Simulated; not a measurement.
# How the conductance of Hf/AlN/Mg changes with thickness, part 3 of 6

Wanted: T(E), the conductance and its decay constant for Hf/AlN/Mg. The lower electrode is Hf hcp(0001), the upper one Mg hcp(0001); the barrier is AlN zinc blende(111) (whole bilayers). In the first transport cell, after relaxation, the nearest pair of electrode and barrier is Hf–N at 2.10 Å, along the normal, at the lower face and Mg–Al at 3.17 Å, at a slant, at the upper one. All share a net of side 3.2 Å, which strains the lower electrode by +0.0 %, the upper one by +0.3 % and the barrier by +2.9 %, against typed lattice constants near PBE's. The first steps treat the bulk electrodes alone.

PBE DFT, plane waves, PAW files (the session's first sound run).

So far. Step 4 (Relaxing the interfaces): The largest force component on a free atom ends at 0.025 eV/Å. At one or more of this run's solves the program warned of density in the dipole ramp over its bound, where dipole, forces and levels can be off.

## Step 5: T(E) of the junction

This step: PBE DFT, plane waves, PAW files; ballistic transmission by layer matching between semi-infinite leads.

System of this step: Hf/AlN/Mg. The cell holds 28 atoms: 11 Hf, 3 N, 3 Al and 11 Mg. Its edges and angles: a = 3.200 Å, b = 3.200 Å, c = 75.654 Å, α = 90.0°, β = 90.0°, γ = 120.0°. Regions: left electrode, 11 atoms (11 Hf); barrier, 6 atoms (3 N and 3 Al); right electrode, 11 atoms (11 Mg). Vacuum lies along c.

The relaxed core is set between ideal electrode layers (this cell holds 6 atomic planes between the electrodes; where that differs from the relaxed slab, whole periods were copied in or cut out without a new relaxation), which the solver continues as semi-infinite leads. A wide energy window on a coarse mesh (12×12) shows where the Fermi level lies against the barrier's bands; the projected density of states shows how far the metals' states reach in.

Contents of input.yaml:

```yaml
crystal:
  lattice:
    - [3.2, 0.0, 0.0]
    - [-1.6, 2.7712812921, 0.0]
    - [0.0, 0.0, 75.6541596109]
  atoms:
    - { symbol: Hf, position: [0.0, 0.0, 0.092526307] }
    - { symbol: Hf, position: [0.33333333, 0.66666667, 0.1260907482] }
    - { symbol: Hf, position: [0.0, 0.0, 0.1596551894] }
    - { symbol: Hf, position: [0.33333333, 0.66666667, 0.1932196305] }
    - { symbol: Hf, position: [0.0, 0.0, 0.2267840717] }
    - { symbol: Hf, position: [0.33333333, 0.66666667, 0.2603485128] }
    - { symbol: Hf, position: [0.0, 0.0, 0.293912954] }
    - { symbol: Hf, position: [0.33333333, 0.66666667, 0.3274773952] }
    - { symbol: Hf, position: [0.0, 0.0, 0.3610418363] }
    - { symbol: Hf, position: [0.33333333, 0.66666667, 0.3946062775] }
    - { symbol: Hf, position: [0.0, 0.0, 0.4294878983] }
    - { symbol: "N", position: [0.0, 0.0, 0.4572837495] }
    - { symbol: Al, position: [0.33333333, 0.66666667, 0.4649115891] }
    - { symbol: "N", position: [0.33333333, 0.66666667, 0.490186504] }
    - { symbol: Al, position: [0.66666667, 0.33333333, 0.4981852122] }
    - { symbol: "N", position: [0.66666667, 0.33333333, 0.523479275] }
    - { symbol: Al, position: [0.0, 0.0, 0.5319529551] }
    - { symbol: Mg, position: [0.33333333, 0.66666667, 0.5660410715] }
    - { symbol: Mg, position: [0.0, 0.0, 0.6003641392] }
    - { symbol: Mg, position: [0.33333333, 0.66666667, 0.634487423] }
    - { symbol: Mg, position: [0.0, 0.0, 0.6686107067] }
    - { symbol: Mg, position: [0.33333333, 0.66666667, 0.7027339905] }
    - { symbol: Mg, position: [0.0, 0.0, 0.7368572742] }
    - { symbol: Mg, position: [0.33333333, 0.66666667, 0.770980558] }
    - { symbol: Mg, position: [0.0, 0.0, 0.8051038417] }
    - { symbol: Mg, position: [0.33333333, 0.66666667, 0.8392271255] }
    - { symbol: Mg, position: [0.0, 0.0, 0.8733504092] }
    - { symbol: Mg, position: [0.33333333, 0.66666667, 0.907473693] }
kpoints:
  mp_grid: { grid: [12, 12, 1] }
scf:
  occupations: { method: fermi_dirac, width: 0.1 }
  max_iter: 150
hamiltonian:
  xc: pbe
output:
  transmission:
    kmesh: [12, 12]
    e_range: [-2.5, 2.5]
    de: 0.1
    leads: [[4, 6], [22, 24]]
  dos: { projected: true, e_range: [-6, 5], de: 0.05 }
  write_potential: true
  write_density: true
  volumetric_format: npy
  elf: true
```

Started as:

```console
$ dft run input.yaml --threads 4 --pin off --max-ram 12288MiB --backend cpu --events-out ev --progress --plain --runs-dir out
```

Numbers of over 12 decimals in the logs are rounded to 6 here.

Output:

```text
[...]
Crystal: 28 atoms, lattice volume = 670.909 Å³
Basis set: ecut = 420 eV, 13297 PW (Γ)
Bands: 252, of which v1, the nominal top of the filled ones, is band 210 counted from 1 (209 counted from 0)
Symmetry: 6 space group operations
[...]
k-points: 19 of 144 (time reversal used)
[...]
SCF iter   1: F=—  HF=-196868.081050 eV  |F-HF|=—  |Δ(HF+E_count)|=         —  Δρ=1.11e-2  dr2=6.73e2  ethr=1.77e-3  ⟨swp⟩=6.7  Hψ=20063  notcnv=0  defer=47
[...]
SCF iter  10: F=-196867.107762 eV  HF=-196867.107762 eV  |F-HF|=3.02e-8  |Δ(HF+E_count)|=   2.28e-7  Δρ=1.84e-6  dr2=8.46e-8  ethr=2.38e-11  ⟨swp⟩=15.4  Hψ=19945  notcnv=0
SCF 1 converged in 10 iterations: F = -196867.107762 eV  dr2 = 8.46e-8
[...]
transmission: 120 of 1178 steps passed
transmission: 236 of 1178 steps passed
[...]
transmission: 1178 of 1178 steps passed
WARN: The output density's exchange-correlation potential varies sharply where the density is thin. Do not read a vacuum level from v_tot or v_xc, or from such a field of the output density. On a cell that repeats whose density bears no net charge and no dipole along the vacuum's axis use v_es (v_loc + v_h of the components); under efield.dipole_correction with no amplitude use v_es + v_field, which holds any externa [...]
SCF converged after 10 iterations
Free energy (F): -196867.107762 eV
[...]
Internal energy: -196866.558923 eV  (E = F + TS)
E sigma→0 (E₀):  -196866.833342 eV
Entropy (-TS):   -0.548839 eV (-19.601 meV/atom)
Fermi energy:    9.711804 eV
[...]
--- Band table (eV; the first three rows and the last of 19) ---
  k-point 0: bands = [... 206 lower, 10.0737, 10.1826, 10.2609, 10.3265, 10.6456, 10.7176, 10.7176, 10.7249, ... 38 higher]
  k-point 1: bands = [... 206 lower, 9.9113, 10.0118, 10.2622, 10.3296, 10.4101, 10.4342, 10.4748, 10.5327, ... 38 higher]
  k-point 2: bands = [... 206 lower, 9.6985, 9.7525, 9.8096, 9.8132, 9.9289, 10.0215, 10.0972, 10.2887, ... 38 higher]
  k-point 18: bands = [... 206 lower, 9.4370, 9.4980, 9.5146, 9.5659, 9.5758, 9.6091, 9.6700, 9.6980, ... 38 higher]
--- Transmission ---
  basis      : 85 plane waves across, 62 finite elements along
  points     : 19, standing for a mesh of 12 x 12
  energies   : 51 from -2.500000 to 2.500000 eV about the Fermi level, 0.100000 eV apart; the leads are filled to 0.000000 eV, and channels, transmission and decay are at 0.000000 eV
  crystal 0  : Hf2, at the sites [4, 6], period 5.0786 Å, over 25.39 Å; its Hamiltonian steps by up to 32.2 meV: too much for a lead, lay more layers or, if its atoms are ordered, name the step of that order
    offset         : up to 0.0000 Å between an atom of the period and one for which it stands
    channels       : 6.666667e-1 a spin
    conductance    : none, the energies end too early or step too widely for 300 K: set another output.transmission.e_range or a lower de, or, where they end at an eighth of basis.ecutwfc, a higher one
    slowest decay  : 0.1008 /Å at (0.1667, 0.0833)
  crystal 1  : Mg2, at the sites [22, 24], period 5.1631 Å, over 25.82 Å; its Hamiltonian steps by up to 8.0 meV
[...]
channels       : 8.402778e-1 a spin
[...]
slowest decay  : 0.0094 /Å at (0.2500, 0.0833)
  junction   : crystal 0 to crystal 1, 20.27 to 52.57 Å
    transmission   : 4.572823e-3 a spin
[...]
```

It took 4.1 min on 4 threads of Arm Neoverse V2, shared host; peak memory 5.3 GiB; 16 min of CPU time.

This step gave:

```yaml
free_energy: -196867.1078 eV
fermi_energy: 9.712 eV
level_to_which_the_leads_are_filled: 0 eV from the Fermi level
transmission_at_the_fermi_level_a_spin_zone_mean: 0.004573
channels_of_the_lower_lead: 0.6667
channels_of_the_upper_lead: 0.8403
potential_step_in_the_lower_lead: 32.2 meV
potential_step_in_the_upper_lead: 8 meV
```

One spin. Transmission, zone mean against energy, zero at the Fermi level:

```csv
energy (eV),"transmission, zone mean"
-2.50,0.0335
-2.40,0.00921
-2.20,0.00187
-2.10,0.00213
-2.00,7.3e-4
-1.80,0.00134
-1.70,0.00178
-1.60,0.00246
-1.40,0.00378
-1.30,0.00448
-1.10,0.00494
-1.00,0.00538
-0.90,0.00575
-0.70,0.00327
-0.60,0.00205
-0.50,6.6e-4
-0.30,0.00112
-0.20,0.00178
-0.10,0.00159
0.00,0.00457
0.10,0.00718
0.20,0.00258
0.30,0.00170
0.50,0.0256
0.60,0.0415
0.70,0.0235
0.90,0.0289
1.00,0.0482
1.10,0.0846
1.30,0.0175
1.40,0.0227
1.60,0.00648
1.70,0.00552
1.80,0.00612
2.00,0.00871
2.10,0.00725
2.20,0.00817
2.40,0.0161
2.50,0.0277
```

One spin. The open channels, zone mean by energy, zero at the Fermi level:

```csv
energy (eV),lower lead,upper lead
-2.50,0.708,0.840
-2.40,0.708,0.840
-2.20,0.458,0.840
-2.10,0.562,0.882
-2.00,0.535,0.965
-1.80,0.451,0.965
-1.70,0.368,1.05
-1.60,0.576,1.04
-1.40,0.882,1
-1.30,1.02,1
-1.10,1.44,1.01
-1.00,1.48,1.01
-0.90,1.60,1.01
-0.70,1.17,0.715
-0.60,0.875,0.771
-0.50,0.333,0.799
-0.30,0.458,0.840
-0.20,0.708,1.09
-0.10,0.528,0.965
0.00,0.667,0.840
0.10,0.75,0.924
0.20,0.875,0.924
0.30,1.12,0.896
0.50,1.26,1.06
0.60,1.47,1.23
0.70,1.47,1.27
0.90,1.38,1.35
1.00,1.53,1.44
1.10,1.20,1.23
1.30,0.896,1.27
1.40,0.729,1.27
1.60,1.18,1.26
1.70,1.24,1.34
1.80,1.20,1.30
2.00,0.979,1.34
2.10,1.03,1.34
2.20,1.03,1.42
2.40,0.993,1.55
2.50,1.03,1.55
```

Transmission over k1 and k2. At 0.0000 eV from the Fermi level.

Ten even steps from '_' (0.0000) to '@' (0.0949):
```
________________________
________________________
@@________________@@____
________________________
________________________
________________________
________________________
________________________
@@____@@________________
________________________
________________________
______@@__________@@____
```
Columns: k1 (b1) from -0.5 to 0.417; rows upwards: k2 (b2) from -0.5 to 0.417.

Open channels of the lower lead over k1 and k2. At 0.0000 eV from the Fermi level.

Ten even steps from '_' (0.00) to '@' (2.00):
```
________________@@@@@@@@
@@______________@@@@@@@@
@@________________@@@@@@
@@______++++++______@@@@
________++++++++________
________++++@@++++______
__________++++++++______
@@@@@@______++++++______
@@@@@@@@________________
@@@@@@@@@@______________
__@@@@@@@@______________
____@@@@@@______@@@@@@__
```
Columns: k1 (b1) from -0.5 to 0.417; rows upwards: k2 (b2) from -0.5 to 0.417.

Open channels of the upper lead over k1 and k2. At 0.0000 eV from the Fermi level.

Values, 12 rows by 12 columns:
```
2.00 0.00 1.00 1.00 1.00 1.00 0.00 2.00 2.00 0.00 0.00 2.00
0.00 1.00 1.00 0.00 0.00 0.00 1.00 1.00 0.00 0.00 3.00 0.00
1.00 1.00 0.00 1.00 1.00 1.00 1.00 0.00 1.00 1.00 0.00 0.00
0.00 1.00 0.00 1.00 1.00 1.00 1.00 1.00 0.00 1.00 0.00 2.00
2.00 1.00 0.00 1.00 1.00 1.00 1.00 1.00 1.00 0.00 1.00 2.00
2.00 0.00 1.00 1.00 1.00 1.00 1.00 1.00 1.00 1.00 1.00 0.00
2.00 2.00 1.00 0.00 1.00 1.00 1.00 1.00 1.00 1.00 0.00 1.00
0.00 2.00 0.00 1.00 0.00 1.00 1.00 1.00 1.00 1.00 0.00 1.00
1.00 0.00 0.00 1.00 1.00 0.00 1.00 1.00 1.00 1.00 0.00 1.00
0.00 0.00 3.00 0.00 0.00 1.00 1.00 0.00 0.00 0.00 1.00 1.00
2.00 2.00 0.00 0.00 2.00 2.00 0.00 1.00 1.00 1.00 1.00 0.00
2.00 2.00 0.00 1.00 0.00 2.00 2.00 2.00 0.00 1.00 0.00 2.00
```
Columns: k1 (b1) from -0.5 to 0.417; rows upwards: k2 (b2) from -0.5 to 0.417.

Projected DOS an atom over height of the atomic layer and energy from the Fermi level. Layers: Hf Hf Hf Hf Hf Hf Hf Hf Hf Hf Hf N Al N Al N Al Mg Mg Mg Mg Mg Mg Mg Mg Mg Mg Mg; projections on atoms miss part of the total, and the computed bands can run out at the top of the range; a column is the mean of 2 neighbouring layers, the last of those left over.

Ten even steps from '0' (0.00 states/eV) to '9' (1.56 states/eV), each cell a mean:
```
00000000000000
33333311000000
53343311100000
63333312100000
54444311100000
74444200100000
67777200100000
89899400100000
99999500100001
98887400110000
84445300110000
89889200100001
87776200111111
34554100111111
55555300111111
44444322111111
34444454111111
23332654111111
11111544111111
11111423111111
00000222011111
00000322111110
```
Columns: height of the atomic layer (Å) from 8.27 to 67.4 (not evenly spaced); rows upwards: energy from the Fermi level (eV) from -6 to 5.

ELF in the ca plane at fractional y = 0.667, with atoms of Hf and Al and N and Mg within 0.2 Å of it. It is the smooth field of the valence electrons, not physical close to the nuclei.

Values, 5 rows by 16 columns, each cell a mean:
```
0.29 0.21 0.36 0.27 0.34 0.26 0.18 0.51 0.59 0.12 0.26 0.20 0.65 0.73 0.41 0.57
0.20 0.23 0.24 0.25 0.28 0.22 0.14 0.45 0.52 0.27 0.61 0.30 0.45 0.57 0.38 0.38
0.48 0.46 0.47 0.71 0.30 0.50 0.34 0.25 0.09 0.63 0.69 0.46 0.09 0.16 0.31 0.21
0.63 0.53 0.55 0.79 0.33 0.62 0.44 0.20 0.03 0.69 0.54 0.48 0.04 0.09 0.30 0.23
0.23 0.28 0.27 0.39 0.26 0.26 0.17 0.39 0.40 0.41 0.76 0.37 0.29 0.41 0.36 0.26
```
Columns run along c (16.0 Å, from fractional 0.36 to 0.57 of the cell), rows up along a (3.2 Å). Atoms in or near the plane, at fractional coordinates: Hf at (0.39, 0.33), Al at (0.46, 0.33), N at (0.49, 0.33), Mg at (0.57, 0.33).

Electrostatic potential energy in the ca plane at fractional y = 0.667, with atoms of Hf and Al and N and Mg within 0.2 Å of it. With pseudopotentials it is smooth inside the atoms' cores, unlike the true potential.

Values in eV, 5 rows by 16 columns, each cell a mean:
```
 -6   4  10   8  10  -4   0  10   9  10   5   3   9   1   8  11
  0   6   4  -1   9   2   4   9   3   9   6   6  10   5   9   8
 10  10 -14 -25   5  10   9   3  -4   0 -18   9  12  10  10  -6
 11  10 -18 -27   4  11  10   1  -1  -4 -28   8  12  11  10 -11
  4   8  -2 -10   8   5   6   7  -2   7   3   8  11   7   9   5
```
Columns run along c (16.0 Å, from fractional 0.36 to 0.57 of the cell; values clipped at the 3rd and 97th percentile), rows up along a (3.2 Å). Atoms in or near the plane, at fractional coordinates: Hf at (0.39, 0.33), Al at (0.46, 0.33), N at (0.49, 0.33), Mg at (0.57, 0.33).

Valence density in the ca plane at fractional y = 0.667, with atoms of Hf and Al and N and Mg within 0.2 Å of it. It is the smooth field of the valence electrons, not physical close to the nuclei.

Ten steps, logarithmic in the rise over the least value, from '0' (0 e/Å³) to '9' (26 e/Å³), each cell a mean:
```
23211000110000133200112100000000011221100000
23311000000000133200112100000000011221100000
12110011221000112100111100011110001111000000
11110125664100111000011001134321000000000002
11111148996210010000000001345531000000000027
11111148997310010000000001345531000000000027
11110125774100111000010001234421000000000003
11110012331000111100111100012210001111000000
```
Columns run along c (16.0 Å, from fractional 0.36 to 0.57 of the cell), rows up along a (3.2 Å). Atoms in or near the plane, at fractional coordinates: Hf at (0.39, 0.33), Al at (0.46, 0.33), N at (0.49, 0.33), Mg at (0.57, 0.33).

At the Fermi level the transmission is 0.0046, as a zone mean for one spin on this coarse mesh. At the Fermi level the layers of this cell's barrier hold from 0.022 to 0.22 states an eV and atom. In the worse lead the potential repeats within 32 meV, which the program flags as too much for a lead, so G carries that doubt.

(Part 3 of 6 ends here.)

[Logs are printed without paths, hosts, clocks, repeated set-up lines and the standing remarks that a program may print on its own settings, such as how far it seeks lower states.]

[Hosts, paths, dates, database ids (printed as entryN), source tags and the programs' standing remarks are cut or masked in the printed files.]
